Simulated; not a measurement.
**What a trial cell of Li₃Ga₂ relaxes into**

The calculation used an electronic-structure code, DFT PBE, scalar-relativistic, plane waves, PAW. Cutoff 420 eV, Γ-centred k mesh, Gaussian smearing, no spin polarisation in the final step.

The start puts Li₃Ga₂ on the A-type sesquioxide structure type (P-3m1, No. 164), with Ga in place of La, Li in place of O, at a guessed volume.

```yaml
crystal:
  lattice:
    - [3.83041, 0.00000, 0.00000]
    - [-1.91520, 3.31723, 0.00000]
    - [0.00000, 0.00000, 5.95949]
  atoms:
    - { symbol: Li, position: [0.00000, 0.00000, 0.00000] }
    - { symbol: Li, position: [0.33333, 0.66667, 0.64500] }
    - { symbol: Li, position: [0.66667, 0.33333, 0.35500] }
    - { symbol: Ga, position: [0.33333, 0.66667, 0.24500] }
    - { symbol: Ga, position: [0.66667, 0.33333, 0.75500] }
```

Cell and atoms relax at zero pressure; the relaxation can't lower the symmetry of the start. After a coarse first stage the cell is made exact in the group found at 0.06 Å.

The zero of energy is the elements' standard structures at the same level; no fitted shifts are applied.

(1) Which crystal results?

(2) What are its volume, energy, density and gap?

Answers

(1) It keeps P-3m1 (No. 164), but not the shape of the type it started on. Conventional cell: a = 4.341 Å, c = 5.500 Å. Around Li on Wyckoff site a (1 atom of the primitive cell) lie 6 Ga at 2.59 Å and 6 Li at 3.21 Å; Li on Wyckoff site d (2 atoms of the primitive cell) has 1 Ga at 2.67 Å, 4 Ga at 2.83–2.85 Å, 3 Li at 2.91 Å and 3 Li at 3.21 Å; around Ga lie 4 Li at 2.59–2.67 Å, 3 Ga at 2.83 Å and 4 Li at 2.83–2.85 Å.

```
Li Ga
1.0
     4.34054    0.00000    0.00000
    -2.17027    3.75902    0.00000
     0.00000    0.00000    5.50033
Li Ga
3 2
Cartesian
  0.0000 0.0000 0.0000
  0.0000 2.5060 3.4892
  2.1703 1.2530 2.0111
  0.0000 2.5060 0.6569
  2.1703 1.2530 4.8435
```

(2) The volume per atom is 17.95 Å³ and the density is 2.97 g/cm³. The energy over the elements is -0.23 eV/atom. The gap on the 12×12×8 mesh is 0 eV (a metal).

The final run used a 12×12×8 mesh on its 5-atom cell and 0.10 eV smearing. The k mesh leaves about 4 meV/atom of noise in metals. Symmetry constrained the relaxation, so the result can be a saddle point.

Cost: 3 runs of about 1.7 core-minutes in all, on Arm Neoverse V2 (shared hosts).